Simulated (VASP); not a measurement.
# CdTe: supercell bands unfolded

CdTe, F-43m (no. 216), 16 atoms in the cell. PBE, bands of a supercell unfolded onto the primitive cell; PAW potentials Te, Cd (PBE set).

## Input

INCAR.step1:
```
  PREC = Accurate
  ENCUT = 450
  EDIFF = 1E-6
  ISMEAR = 0
  SIGMA = 0.02
  LASPH = T
  LREAL = F
  ALGO = Normal
  NELM = 120
  LWAVE = F
  LCHARG = F
  NBANDS = 16
  KPAR = 2
  GGA = PE
```

INCAR.step2, as INCAR.step1 but for:
```
- LREAL = F
- LWAVE = F
- NBANDS = 16
- KPAR = 2
+ LREAL = Auto
+ LWAVE = T
+ NBANDS = 86
+ NCORE = 4
```

INCAR.step3, as INCAR.step2 but for:
```
- NELM = 120
- LWAVE = T
- NCORE = 4
+ NELM = 3
+ ISTART = 1
+ LWAVE = F
+ LKPROJ = T
+ NPAR = 1
```

KPOINTS.step1:
```
k-points
0
Gamma
  4 4 4
```

KPOINTS.step2:
```
k-points
0
Gamma
  2 2 2
```

POSCAR.prim:
```
CdTe
1.0
    0.0000000000      3.2050000000      3.2050000000
    3.2050000000      0.0000000000      3.2050000000
    3.2050000000      3.2050000000      0.0000000000
Te Cd
1 1
Direct
    0.7500000000      0.7500000000      0.7500000000
    0.0000000000      0.0000000000      0.0000000000
```

POSCAR.step1:
```
CdTe
1.0
    0.0000000000      3.2050000000      3.2050000000
    3.2050000000      0.0000000000      3.2050000000
    3.2050000000      3.2050000000      0.0000000000
Te Cd
1 1
Direct
    0.7500000000      0.7500000000      0.7500000000
    0.0000000000      0.0000000000      0.0000000000
```

POSCAR.step2:
```
CdTe
1.0
    0.0000000000      6.4100000000      6.4100000000
    6.4100000000      0.0000000000      6.4100000000
    6.4100000000      6.4100000000      0.0000000000
Te Cd
8 8
Direct
    0.3750000000      0.3750000000      0.3750000000
    0.3750000000      0.3750000000      0.8750000000
    0.3750000000      0.8750000000      0.3750000000
    0.3750000000      0.8750000000      0.8750000000
    0.8750000000      0.3750000000      0.3750000000
    0.8750000000      0.3750000000      0.8750000000
    0.8750000000      0.8750000000      0.3750000000
    0.8750000000      0.8750000000      0.8750000000
    0.0000000000      0.0000000000      0.0000000000
    0.0000000000      0.0000000000      0.5000000000
    0.0000000000      0.5000000000      0.0000000000
    0.0000000000      0.5000000000      0.5000000000
    0.5000000000      0.0000000000      0.0000000000
    0.5000000000      0.0000000000      0.5000000000
    0.5000000000      0.5000000000      0.0000000000
    0.5000000000      0.5000000000      0.5000000000
```

Commands (each step's output is kept before the next begins):
```
cat potpaw_PBE.64/Te/POTCAR potpaw_PBE.64/Cd/POTCAR > POTCAR
cp INCAR.step1 INCAR
cp KPOINTS.step1 KPOINTS
cp POSCAR.step1 POSCAR
mpirun -np 4 vasp_std > vasp.out
rm WAVECAR CHG
cp INCAR.step2 INCAR
cp KPOINTS.step2 KPOINTS
cp POSCAR.step2 POSCAR
mpirun -np 4 vasp_std > vasp.out
cp INCAR.step3 INCAR
mpirun -np 1 vasp_std > vasp.out
```

## Result

- Gap after unfolding (eV): 0.86
- Smallest direct gap after unfolding (eV): 0.86
- Mean change of the direct gaps against the primitive cell (eV): 0.000

Levels next to the gap by k point of the primitive cell, with the weight of each level there (of the pseudo-orbitals, which aren't normalised, so it needn't be 1 for a state of one k point):

| k point | Highest filled (eV) | Weight | Lowest empty (eV) | Weight | Gap there in the primitive cell (eV) |
|---|---|---|---|---|---|
| (0, 0, 0) | 2.68 | 1.04 | 3.54 | 1.29 | 0.86 |
| (0.25, 0, 0) | 2.22 | 1.04 | 4.72 | 1.18 | 2.49 |
| (-0.5, 0, 0) | 1.85 | 1.05 | 4.52 | 1.15 | 2.67 |
| (-0.25, 0.25, 0) | 1.82 | 1.04 | 5.87 | 1.12 | 4.05 |
| (0.25, 0.25, 0) | 1.52 | 1.04 | 5.64 | 1.06 | 4.12 |
| (0.25, -0.5, 0) | 1.21 | 1.05 | 5.64 | 1.06 |  |
| (-0.5, -0.5, 0) | 0.70 | 1.06 | 5.20 | 1.01 | 4.50 |
| (-0.25, 0.25, -0.5) | 0.33 | 1.05 | 7.04 | 1.12 |  |

Limits: spin-orbit coupling is left out, which changes bands, gaps and masses where heavy elements take part.

VASP 6.6.1 took 51 s on 4 cores (Intel Xeon 6975P-C (Granite Rapids)), a shared host.
